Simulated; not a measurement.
The calculation used an electronic-structure code, DFT PBE, scalar-relativistic, plane waves, PAW. All cells share a 420 eV cutoff and Γ-centred k meshes spaced at most about 0.3 Å⁻¹ (2π included). No spin polarisation.

All energies are static (0 K, no zero-point motion).

Compare these two cells of ZnCd2S3, each relaxed at this level.

A. Space group P6_3mc (No. 186), hexagonal, a = 4.067 Å, c = 20.125 Å. Zn is surrounded by 4 S at 2.35–2.45 Å; Cd on its first site is surrounded by 4 S at 2.53–2.55 Å; Cd on its second site has 4 S at 2.54–2.56 Å; around S on its first site lie 1 Zn at 2.35 Å and 3 Cd at 2.53 Å; S on its second site is surrounded by 4 Cd at 2.54–2.55 Å; 1 more site not described.

B. Space group P6_3mc (No. 186), hexagonal, a = 4.068 Å, c = 20.103 Å. Zn is surrounded by 4 S at 2.35–2.45 Å; around Cd on its first site lie 4 S at 2.53–2.55 Å; around Cd on its second site lie 4 S at 2.54–2.56 Å; S on its first site is surrounded by 4 Cd at 2.54–2.55 Å; S on its second site is surrounded by 3 Zn at 2.45 Å and 1 Cd at 2.56 Å; 1 more site not described.

Problem. Which placement of the atoms is lower in energy, and by how much?

Solution. They are level within the accuracy (1 meV/atom apart, with B the lower in these runs). The two share one framework of sites and differ in which element sits where. A has space group P6_3mc (No. 186), 24.0 Å³/atom and a gap of 1.18 eV on its mesh; B has space group P6_3mc (No. 186), 24.0 Å³/atom and a gap of 1.18 eV. Counting S atoms around Cd and Zn (those within 1.25 times the shortest such distance or 1.15 times the sum of covalent radii), A and B both have Zn 4, Cd 4. Both come from invented guesses. The lowest form computed isn't among them: it has Zn and Cd ordered on wurtzite sites, space group Cmc2_1 (No. 36), 23.9 Å³/atom and lies 23 meV/atom below the best shown.

Kohn–Sham gaps at this level usually fall short of measured ones.
